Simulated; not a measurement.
# Structure search for ScH₅

Method: DFT PBE, scalar-relativistic, plane waves, PAW. All cells share a 420 eV cutoff and Γ-centred k meshes spaced at most about 0.3 Å⁻¹ (about 0.25 or finer for metals, 2π included). No spin polarisation.

The zero of energy is the elements' standard structures at the same level (H₂ as a molecule); no fitted shifts are applied.

Temperature and zero-point effects are left out. The comparison covers the computed candidates alone. Kohn–Sham gaps at this level usually fall short of measured ones. With hydrogen, zero-point motion can shift formation energies by some tens of meV/atom.

Invented guesses were relaxed alike, and ends that match in structure were merged. ΔE counts from the first row. Coordination counts H atoms around Sc (those within 1.25 times the shortest such distance or 1.15 times the sum of covalent radii, 1.27 where that leaves under three). The ends were matched against large subsets of the Crystallography Open Database and the Materials Project, so a missing match doesn't prove that a structure is unreported.

| # | reached from | type and space group | atoms | Å³/atom | coordination | ΔE (meV/atom) | gap on mesh (eV) | in databases |
| --- | --- | --- | --- | --- | --- | --- | --- | --- |
| 1 | random cell | P6/mmm (No. 191) | 6 | 6.6 | Sc 14 | 0 | 0.00 | no match |
| 2 | Nd5Mg type (R32) | R32 (No. 155) | 6 | 6.1 | Sc 12 | 98 | 0.32 | no match |
| 3 | HoCu5 type (F-43m) | F-43m (No. 216) | 6 | 5.6 | Sc 16 | 227 | 0.00 | no match |
| 4 | PrNi5 type (P6/mmm) | P6/mmm (No. 191) | 6 | 6.3 | Sc 6 | 258 | 0.00 | no match |
| 5 | random cell | P-43m (No. 215) | 6 | 8.0 | Sc 4 | 289 | 1.14 | no match |

The lowest: Space group P6/mmm (No. 191), hexagonal, a = 3.394 Å, c = 3.988 Å. Sc is surrounded by 14 H at 1.99–2.07 Å; H on a site of symmetry 3m has 1 H at 1.35 Å, 3 H at 1.96 Å, 3 Sc at 2.07 Å and 6 H at 2.36–2.38 Å; H on a site of symmetry 6/mmm is surrounded by 2 Sc at 1.99 Å and 12 H at 2.36 Å. Its energy over the elements is +0.06 eV/atom. It can't be a ground state, since the elements alone are lower. An observed structure of this formula, if there is one, may be missing.

```
Sc H
1.0
     3.39443    0.00000    0.00000
    -1.69722    2.93967    0.00000
     0.00000    0.00000    3.98750
Sc H
1 5
Cartesian
  0.0000 0.0000 1.9938
  0.0000 1.9598 2.6670
  1.6972 0.9799 2.6670
  1.6972 0.9799 1.3205
  0.0000 1.9598 1.3205
  0.0000 0.0000 0.0000
```

The second: Space group R32 (No. 155), trigonal, a = 3.659 Å, c = 9.441 Å. Sc is surrounded by 6 H at 2.03 Å and 6 H at 2.21 Å; H on a site of symmetry 2 is surrounded by 2 H at 1.45 Å, 2 H at 1.92 Å and 2 Sc at 2.03 Å; H on a site of symmetry 3 has 3 H at 1.45 Å, 1 H at 1.87 Å and 3 Sc at 2.21 Å. Counting H atoms around Sc, the first has Sc 14 and the second has Sc 12. Cells relaxed within their symmetry can be saddle points. Some candidate types were left out of the draw beforehand, so a known form may be missing.
